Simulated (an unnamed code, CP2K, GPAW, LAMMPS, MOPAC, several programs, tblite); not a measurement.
## What each method gives for CdHgTe2 (ordering on zincblende)

CdHgTe2, ordered on the zincblende lattice (R3m) with 4 atoms a cell, relaxed with r2SCAN in the unnamed code, was computed with several methods. It is trigonal, R3m (No. 160); a = 4.647 Å, c = 22.709 Å in the conventional setting, 35.39 Å³ an atom. Cd is surrounded by 4 Te at 2.84 Å; Hg is surrounded by 4 Te at 2.85 Å; Te is surrounded by 3 Cd at 2.84 Å and 1 Hg at 2.85 Å; Te is surrounded by 1 Cd at 2.84 Å and 3 Hg at 2.85 Å. Computed, not measured; no magnetism was allowed, and whether the structure is a known phase isn't checked.

```cif
data_structure
_symmetry_space_group_name_H-M 'R3m:H'
_symmetry_Int_Tables_number 160
_cell_length_a 4.6466
_cell_length_b 4.6466
_cell_length_c 22.7092
_cell_angle_alpha 90.000
_cell_angle_beta 90.000
_cell_angle_gamma 120.000
_cell_volume 424.63
loop_
_atom_site_label
_atom_site_type_symbol
_atom_site_symmetry_multiplicity
_atom_site_Wyckoff_symbol
_atom_site_fract_x
_atom_site_fract_y
_atom_site_fract_z
_atom_site_occupancy
Cd1 Cd 3 a 0.66667 0.33333 0.33300 1
Hg1 Hg 3 a 0.33333 0.66667 0.16668 1
Te1 Te 3 a 0.33333 0.66667 0.29212 1
Te2 Te 3 a 0.00000 0.00000 0.12486 1
```

Gaps and times are for a single point on this cell; volume and bulk modulus come from each method's own relaxation or energy curve at fixed shape, which is too stiff where a cell has free coordinates or axes. Times are rough, from shared hosts (Arm Neoverse N1), and each method has its own mesh and cell size. A double dagger marks a value from a curve with shape and coordinates held. PM6 (MOPAC): levels, charges or heat of formation failed a check of plausibility, so no values are given. A star marks a curve whose lowest point is an end point. PM6 (MOPAC), PM7 (MOPAC), GFN1-xTB (tblite), GFN2-xTB (tblite) treat a cluster of cells at its zone centre, which samples few k points: where these miss a band edge, the gap comes out too large for that reason alone. Gaps from k meshes are read at a limited set of points (mesh, symmetry points, PBE's band edges), so each method's own least gap may be somewhat smaller. Force fields have no electrons; where one was fitted to this phase, its volume and modulus reflect the fit. xTB and the PM methods were fitted mostly to molecules, and can miss a solid's gap by electronvolts. Minimal bases can be far off for gaps. d marks a direct gap, i an indirect one (no mark: not told apart), a dash a value that wasn't computed or didn't pass its checks.

```json
{"method": "CdTeZnSeHgS0.sw (LAMMPS)", "kind": "force field", "gap (eV)": "–", "own volume (Å³/atom)": "33.84", "bulk modulus (GPa)": "42‡", "atoms computed": "4", "processor time": "–"}
{"method": "light PBE (260 eV and a coarse mesh)", "kind": "light plane-wave", "gap (eV)": "0", "own volume (Å³/atom)": "–", "bulk modulus (GPa)": "–", "atoms computed": "4", "processor time": "5.3 s"}
{"method": "PM6 (MOPAC)", "kind": "semi-empirical", "gap (eV)": "–", "own volume (Å³/atom)": "–", "bulk modulus (GPa)": "–", "atoms computed": "108", "processor time": "–"}
{"method": "GFN1-xTB (tblite)", "kind": "tight binding", "gap (eV)": "0.05", "own volume (Å³/atom)": "–", "bulk modulus (GPa)": "–", "atoms computed": "108", "processor time": "–"}
{"method": "PM7 (MOPAC)", "kind": "semi-empirical", "gap (eV)": "5.80", "own volume (Å³/atom)": "31.82*‡", "bulk modulus (GPa)": "137*‡", "atoms computed": "108", "processor time": "–"}
{"method": "GFN2-xTB (tblite)", "kind": "tight binding", "gap (eV)": "0.96", "own volume (Å³/atom)": "38.87*‡", "bulk modulus (GPa)": "26*‡", "atoms computed": "108", "processor time": "–"}
{"method": "PBE/single zeta (GPAW)", "kind": "small basis", "gap (eV)": "0", "own volume (Å³/atom)": "–", "bulk modulus (GPa)": "–", "atoms computed": "4", "processor time": "–"}
{"method": "PBE", "kind": "semilocal", "gap (eV)": "0", "own volume (Å³/atom)": "36.54", "bulk modulus (GPa)": "35‡", "atoms computed": "4", "processor time": "43 s"}
{"method": "PBE/SZV (CP2K)", "kind": "small basis", "gap (eV)": "0.17 d", "own volume (Å³/atom)": "38.59*‡", "bulk modulus (GPa)": "34*‡", "atoms computed": "4", "processor time": "–"}
{"method": "r2SCAN", "kind": "semilocal", "gap (eV)": "0.15 d", "own volume (Å³/atom)": "35.39", "bulk modulus (GPa)": "40‡", "atoms computed": "4", "processor time": "81 s"}
{"method": "PBE/DZVP (CP2K)", "kind": "small basis", "gap (eV)": "0", "own volume (Å³/atom)": "37.17‡", "bulk modulus (GPa)": "34‡", "atoms computed": "4", "processor time": "–"}
```

Against r2SCAN (0.15 eV) and with closed or daggered gaps left aside, the nearest gap at the points sampled is that of PBE/SZV (CP2K) (+0.02 eV) and the farthest that of PM7 (MOPAC) (+5.65 eV). r2SCAN is only a yardstick of convenience: semilocal gaps usually lie below measured ones, which GLLB-SC and hybrids aim to mend.

Volumes against r2SCAN's: CdTeZnSeHgS0.sw (LAMMPS) -4.4 %, PBE +3.3 %.

With PBE the bands overlap or touch, or nearly. Semilocal functionals can close a real gap, so this doesn't show a metal; small gaps of other methods may in turn close between the points read or with spin-orbit coupling, and the solid may be a semimetal.

Spin-orbit coupling is left out; in compounds of Pb, Bi, Tl or Hg it can lower a gap by up to about 1 eV, split its edges or invert the bands.
